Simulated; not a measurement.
**SiSbTe₃: competing structures**

The calculation used an electronic-structure code, DFT PBE, scalar-relativistic, plane waves, PAW. Settings: cutoff 420 eV, Γ-centred meshes spaced at most about 0.3 Å⁻¹, and about 0.25 Å⁻¹ or finer for metals (2π included), Gaussian smearing. No spin polarisation.

The zero of energy is the elements' standard structures at the same level; no fitted shifts are applied.

Temperature and zero-point effects are left out. Only the structures computed here compete, so a lower one can exist. No dispersion correction is applied, so the spacing and binding between layers, chains or molecules are poorly described (R3m, P-6m2), and this can change margins and order among such cells. Spin–orbit coupling, which can matter for Sb and Te, is left out. In Cm, R3m, Pm-3m at 29.2 Å³/atom, P-6m2, Pm-3m at 37.1 Å³/atom an odd number of electrons in the primitive cell allows no gap without spin; a larger cell or a magnetic state could open one. The reference form of Te is held partly by dispersion forces, which this level lacks.

Invented guesses were relaxed alike, and ends that match in structure were merged. ΔE counts from the first row. Coordination counts all near atoms (for each partner element, those within 1.25 times its shortest distance or 1.15 times the sum of covalent radii, where it is the nearest in units of that sum or under 1.3; a plus sign parts groups by distance over the sum of covalent radii; the shortest distance is added where it exceeds 1.18 times the sum of covalent radii; a slash parts the counts of unlike sites). The ends were matched against large subsets of the Crystallography Open Database and the Materials Project, so a missing match doesn't prove that a structure is unreported.

```csv
#,reached from,type and space group,atoms,Å³/atom,coordination,ΔE (meV/atom),gap on mesh (eV),in databases
1,"a relaxed cell, shaken at random and relaxed again",Cm (No. 8),5,37.0,"Si 5, Sb 3, Te 2/11",0,0.00,no match
2,random cell,R3m (No. 160),5,45.6,"Si 3, Sb 3+3, Te 2+1",118,0.00,no match
3,random cell,"cubic perovskite, Pm-3m (No. 221)",5,29.2,"Si 6, Sb 12 from 3.7 Å, Te 2",325,0.00,no match
4,GaFe3As type (P-6m2),P-6m2 (No. 187),5,38.0,"Si 6 from 3.1 Å, Sb 3, Te 3/1+3",372,0.00,no match
5,Ce3SnN type (Pm-3m),"cubic perovskite, Pm-3m (No. 221)",5,37.1,"Si 12 from 4.0 Å, Sb 6, Te 2",788,0.00,no match
```

The lowest: Space group Cm (No. 8), monoclinic, a = 7.745 Å, b = 7.497 Å, c = 6.417 Å, β = 96.4°. Around Si lie 1 Te at 2.54 Å, 2 Te at 2.70 Å and 2 Te at 2.91 Å; Sb is surrounded by 3 Te at 2.86–2.92 Å; Te on a site of symmetry 1 has 1 Si at 2.70 Å, 1 Sb at 2.86 Å and 1 Si at 2.91 Å; around Te on a site of symmetry m lie 1 Si at 2.54 Å and 1 Sb at 2.92 Å. Its energy over the elements is +0.12 eV/atom. A positive value: parting into the elements would lower its energy. An observed structure of this formula, if there is one, may be missing.

```
Si Sb Te
1.0
     3.87261   -3.74838    0.00000
     3.87261    3.74838    0.00000
    -0.71452    0.00000    6.37708
Si Sb Te
1 1 3
Direct
  0.94441 0.94441 0.95290
  0.61351 0.61351 0.34408
  0.99801 0.47389 0.07072
  0.96583 0.96583 0.56017
  0.47389 0.99801 0.07072
```

The second: Space group R3m (No. 160), trigonal, a = 7.627 Å, c = 13.567 Å. Si is surrounded by 3 Te at 2.65 Å; Sb is surrounded by 3 Te at 2.85 Å and 3 Te at 3.54 Å; Te has 1 Si at 2.65 Å, 1 Sb at 2.85 Å and 1 Sb at 3.54 Å. Counting all near atoms, the first has Si 5, Sb 3, Te 2/11 and the second has Si 3, Sb 3+3, Te 2+1. Shaken at random and relaxed again, row 3 falls into row 1, 0.33 eV/atom lower, so it is a saddle point or a shallow minimum. Cells without such a test can be saddle points.

```xyz
5
Lattice="3.8137 2.2019 4.5223 -3.8137 2.2019 4.5223 0.0000 -4.4037 4.5223" Properties=species:S:1:pos:R:3 pbc="T T T"
Si    0.0000    0.0000    2.6974
Sb    0.0000    0.0000    7.2041
Te    1.8016   -1.0401    4.3359
Te    0.0000    2.0803    4.3359
Te   -1.8016   -1.0401    4.3359
```

Some types were kept out of the candidates beforehand, so the set may lack a known form.
